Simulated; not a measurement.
Input

```yaml
crystal:
  lattice:
    - [0.0, 2.0668332624, 2.0668332624]
    - [2.0668332624, 0.0, 2.0668332624]
    - [2.0668332624, 2.0668332624, 0.0]
  atoms:
    - { symbol: Ti, position: [0.0, 0.0, 0.0] }
hamiltonian:
  xc: lda
  pseudopotentials:
    kind: paw
    paw:
      Ti: "pseudopotentials/Ti.paw"
basis:
  ecutwfc: 420
  fft_grid_basis: typed
kpoints:
  mp_grid: { grid: [13, 13, 13], shift: [0, 0, 0] }
magnetization:
  spin_polarized: false
scf:
  occupations: { method: fermi_dirac, width: 0.1 }
relax:
  max_steps: 60
  f_tol: 0.01
  cell: {}
```

Output

```
Warning: the record states the generating functional pbe (its physics header spells it `PBE`), which answers neither for hamiltonian.xc's functional nor for the lda family's — results may be inconsistent (PPs are generated against a specific XC)
Engine: dft, aarch64-unknown-linux-gnu
Pseudopotentials: kind: paw
Pseudopotential: Ti, paw, valence charge 12, recommended cutoff 420 eV (normal) 
Functional definition: SPW92
  exchange = slater_x
  correlation = pw_c
Crystal: 1 atoms, lattice volume = 17.658 Å³
Basis set: ecut = 420 eV, 331 PW (Γ)
Bands: 10, of which v1, the nominal top of the filled ones, is band 6 counted from 1 (5 counted from 0)
Symmetry: 48 space group operations
Space group: Fm-3m (ITA 225), of the structure as read, at distance tolerance 2.6e-5 Å
k-points: 84 of 2197
Non-local potential: Ti, projectors of the file, l = 0: 3, l = 1: 2, l = 2: 3, l = 3: 1
PAW form: soft (Blöchl's): semilocal exchange-correlation on the pseudo side does not see the compensation charge
PAW frozen core: Ti, regenerated for the run's functional, and the local potential with it (the file was generated under x = pbe(κ = 0.804, μ = 0.2195149727645171), c = pbe(β = 0.06672455060314922))
PAW one-centre angular grid: Ti, 590 points (default); XC on 64 Gauss nodes
Initial density: superposition of atomic densities (neutral atoms: chi_scale 0, normalization atom), corrected by the library's trained network
Initial wavefunctions: pseudopotential atomic-orbital guess
Functional: x = slater, c = lda
SCF iter   1: F=—  HF=-2450.224545 eV  |F-HF|=—  |Δ(HF+E_count)|=         —  Δρ=5.62e-3  dr2=2.13e-3  ethr=1.77e-3  ⟨swp⟩=4.5  Hψ=4538  notcnv=0
SCF iter   2: F=—  HF=-2450.224242 eV  |F-HF|=—  |Δ(HF+E_count)|=   3.04e-4  Δρ=2.34e-3  dr2=4.24e-4  ethr=1.78e-5  ⟨swp⟩=1.4  Hψ=1649  notcnv=0
SCF iter   3: F=—  HF=-2450.224318 eV  |F-HF|=—  |Δ(HF+E_count)|=   7.65e-5  Δρ=1.06e-3  dr2=1.17e-4  ethr=3.54e-6  ⟨swp⟩=2.0  Hψ=1000  notcnv=0
SCF iter   4: F=—  HF=-2450.224291 eV  |F-HF|=—  |Δ(HF+E_count)|=   2.71e-5  Δρ=5.99e-5  dr2=1.76e-7  ethr=9.73e-7  ⟨swp⟩=2.9  Hψ=1459  notcnv=0
SCF iter   5: F=—  HF=-2450.224290 eV  |F-HF|=—  |Δ(HF+E_count)|=   1.32e-6  Δρ=1.03e-5  dr2=2.00e-8  ethr=1.47e-9  ⟨swp⟩=2.0  Hψ=1353  notcnv=0
SCF iter   6: F=-2450.224290 eV  HF=-2450.224290 eV  |F-HF|=2.27e-12  |Δ(HF+E_count)|=   6.27e-9  Δρ=8.28e-7  dr2=2.88e-11  ethr=1.66e-10  ⟨swp⟩=2.0  Hψ=2631  notcnv=0
SCF 1 converged in 6 iterations: F = -2450.224290 eV  dr2 = 2.88e-11
relax step   1: F+E_penalty+E_count = -2450.22428978 eV  Δ(F+E_penalty+E_count) = +0.000e0 eV  max|allowed force component| = 0.000e0 eV/Å  Δτ_max = 0.0000 Å  P = -9.797 GPa  Ω = 17.658 Å³  (6 SCF iters, dr2 threshold 1.00e-7 eV, accepted)
Crystal: 1 atoms, lattice volume = 15.232 Å³
...
Crystal: 1 atoms, lattice volume = 16.059 Å³
iter 1 solved again at ethr=2.97e-10 eV; its pass at ethr=3.10e-3 eV (dr2=3.57e-8 eV) is discarded
SCF iter   1: F=—  HF=-2450.276809 eV  |F-HF|=—  |Δ(HF+E_count)|=         —  Δρ=1.73e-5  dr2=4.78e-8  ethr=2.97e-10  ⟨swp⟩=2.1  Hψ=5496  notcnv=0
SCF iter   2: F=-2450.276809 eV  HF=-2450.276809 eV  |F-HF|=3.39e-9  |Δ(HF+E_count)|=   1.17e-9  Δρ=9.36e-6  dr2=6.29e-9  ethr=9.85e-11  ⟨swp⟩=2.5  Hψ=3053  notcnv=0
SCF 6 converged in 2 iterations: F = -2450.276809 eV  dr2 = 6.29e-9
relax step   6: F+E_penalty+E_count = -2450.27680912 eV  Δ(F+E_penalty+E_count) = -4.024e-6 eV  max|allowed force component| = 0.000e0 eV/Å  Δτ_max = 0.0000 Å  P = +0.001 GPa  Ω = 16.059 Å³  energy of the carried Pulay correction = +2.084e-6 eV  (2 SCF iters, dr2 threshold 1.18e-8 eV, accepted)
iter 1 solved again at ethr=5.84e-9 eV; its pass at ethr=3.10e-3 eV (dr2=7.01e-7 eV) is discarded
SCF iter   1: F=—  HF=-2450.276806 eV  |F-HF|=—  |Δ(HF+E_count)|=         —  Δρ=9.43e-6  dr2=6.45e-9  ethr=5.84e-9  ⟨swp⟩=3.2  Hψ=6853  notcnv=0
SCF iter   2: F=—  HF=-2450.276806 eV  |F-HF|=—  |Δ(HF+E_count)|=   4.20e-9  Δρ=2.61e-6  dr2=4.01e-10  ethr=5.37e-11  ⟨swp⟩=2.1  Hψ=1233  notcnv=0
SCF iter   3: F=—  HF=-2450.276806 eV  |F-HF|=—  |Δ(HF+E_count)|=   2.11e-9  Δρ=2.04e-6  dr2=4.72e-10  ethr=3.34e-12  ⟨swp⟩=2.0  Hψ=1393  notcnv=0
SCF iter   4: F=-2450.276806 eV  HF=-2450.276806 eV  |F-HF|=2.27e-12  |Δ(HF+E_count)|=  1.16e-10  Δρ=1.60e-7  dr2=2.28e-12  ethr=1.00e-12  ⟨swp⟩=3.9  Hψ=3641  notcnv=0
SCF 7 converged in 4 iterations: F = -2450.276806 eV  dr2 = 2.28e-12
relax step   7: F+E_penalty+E_count = -2450.27680559 eV  Δ(F+E_penalty+E_count) = +3.536e-6 eV  max|allowed force component| = 0.000e0 eV/Å  Δτ_max = 0.0000 Å  P = +0.000 GPa  Ω = 16.059 Å³  stress off target by 2.36e-4 GPa  SCF on the basis re-selected at this cell (its energy is not comparable with the rows above)  (4 SCF iters)
basis re-selected at this cell: Δ(F+E_penalty+E_count) = +3.536e-6 eV, ΔP = -0.001 GPa vs the last step (what re-selecting the basis moved, of the pressure what is left beyond the Pulay correction that the steps carried, after the strain that the cell walked since its last selection, with what the two solves' SCF thresholds leave and, on support functions, any second-order correction that the steps lacked; it is no measure of the basis error at this ecutwfc). This SCF's stress stands 2.36e-4 GPa from its target on what of the cell is left free (relax.cell.stress_tol is 5.00e-2 GPa) and its largest allowed force component is 0.00e0 eV/Å (relax.f_tol is 1.00e-2 eV/Å): within both
SCF converged after 4 iterations
Free energy (F): -2450.276806 eV
Harris-Foulkes:  -2450.276806 eV  (|F-HF|=2.27e-12)
Internal energy: -2450.225549 eV  (E = F + TS)
E sigma→0 (E₀):  -2450.251178 eV
Entropy (-TS):   -0.051256 eV (-51.256 meV/atom)
Fermi energy:    14.229983 eV
--- Per-component energies (eV) ---
  E_band       = -141.868051
  E_kinetic    = 274.402596
  E_local      = -773.708902  (includes V_loc(G=0)·N_el)
  E_nonlocal   = 12.399623
  E_hartree    = 319.821068
  E_xc         = -97.169687
  E_vxc        = -122.307717  (∫ρ·V_xc dr)
  E_paw        = -999.374511  (= ΣΔE_a)
  E_vpaw       = -172.295866  (= ΣTr[D̂ρ^β])
  E_aug_tail   = 0.000108  (compensation charges beyond the density's cutoff)
  E_ewald      = -1186.921795
  E_core_change = 0.325950  (= ΣΔE_core)
  E_smearing   = -0.051256  (= −TS)
  E_closure    = 0.000000  (closes the sum)
  Σ components = -2450.276806   (vs F -2450.276806, Δ=0.00e0)
--- Forces (eV/Å), atoms counted from 1 ---
  atom   1  Ti    -0.00000000     0.00000000    -0.00000000
  max |Σ_I F_I| component: 5.34e-32 eV/Å
--- Stress (GPa, compression-positive) ---
        0.000236       0.000000       0.000000
        0.000000       0.000236       0.000000
        0.000000       0.000000       0.000236
  P = ⅓ Tr σ = 0.0002 GPa (0.002 kbar)
--- Relaxed structure (5 steps of the walk, 5 accepted, 2 SCFs on fresh bases) ---
  F+E_penalty+E_count = -2450.27680559 eV   max|allowed force component| = 0.000e0 eV/Å   (the final SCF, on the basis selected at the relaxed cell)
  cell:  # Å, volume = 16.0585 Å³
    - [3.8215290246716945e-35, 2.0024352017648517, 2.0024352017648517]
    - [2.0024352017648517, -4.275335596351455e-34, 2.0024352017648517]
    - [2.0024352017648517, 2.0024352017648517, 5.652678348993555e-35]
  atoms:
    - { symbol: Ti, position: [0.0, 0.0, 0.0] }
```

Timing: the run behind this needed 3.8 s of wall time on 2 threads of Arm Neoverse V1. The host was shared with other jobs. The program was a development build.
